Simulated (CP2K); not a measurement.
# GePd under changes of volume

One of the cells (15.953 Å³/atom); the others are scaled copies at fixed shape and fractional positions:

```
CELL_PARAMETERS angstrom
3.17167 0.00000 0.00000
0.00000 3.17167 0.00000
0.00000 0.00000 3.17167
ATOMIC_POSITIONS crystal
Ge 0.00000 0.00000 0.00000
Pd 0.50000 0.50000 0.50000
```

The cell was built by a generator and needn't be a form met in nature.

```yaml
Program: CP2K 2026.2
Functional: PBEsol
Potentials_or_basis: POTENTIAL_UZH Ge GTH-PBE-q4, Pd GTH-PBE-q18; TZVP-MOLOPT-PBE-GTH basis
Density_cutoff: 6803 eV
k_mesh: 8 × 8 × 8
Occupations: fermi-dirac, width 0.1 eV
Spin: no spin polarisation
```

```tsv
volume (Å³/atom)	energy over the lowest point (meV/atom)	pressure (GPa)
14.996	13.36	6.6
15.315	3.51	3.3
15.634	0.00	0.3
15.953	2.11	-2.4
16.272	9.25	-4.7
16.591	?	?
16.910	36.41	-8.7
```

Q: What does the run at 16.591 Å³/atom give?

A: Energy over the lowest point 20.84 meV/atom; pressure -6.8 GPa.

Worked out: A Birch-Murnaghan fit of order 3 (a polynomial in V^(-2/3)) to the other rows has its minimum at 15.67 Å³/atom with B0 = V·E''(V) = 137 GPa and B' = 4.7. It gives 20.84 meV/atom at 16.591 Å³/atom, against the run's 20.84, and -dE/dV = -6.9 GPa, against -6.8.

Energies are extrapolated to zero smearing.

Caveats: the potentials were made for another functional, which shifts forces and pressure; the basis of atomic orbitals isn't converged, which shifts pressures, moduli and gaps.

Run times: 7 timed runs behind this (PBEsol single point; inputs of 2 atoms) took 25 to 37 s of wall time each (median 29 s), on one thread of Arm Neoverse V1. Launch command: `OMP_NUM_THREADS=1 cp2k.psmp -i gepd_eos.inp -o gepd_eos.out`. The hosts were shared, so the times are rough.
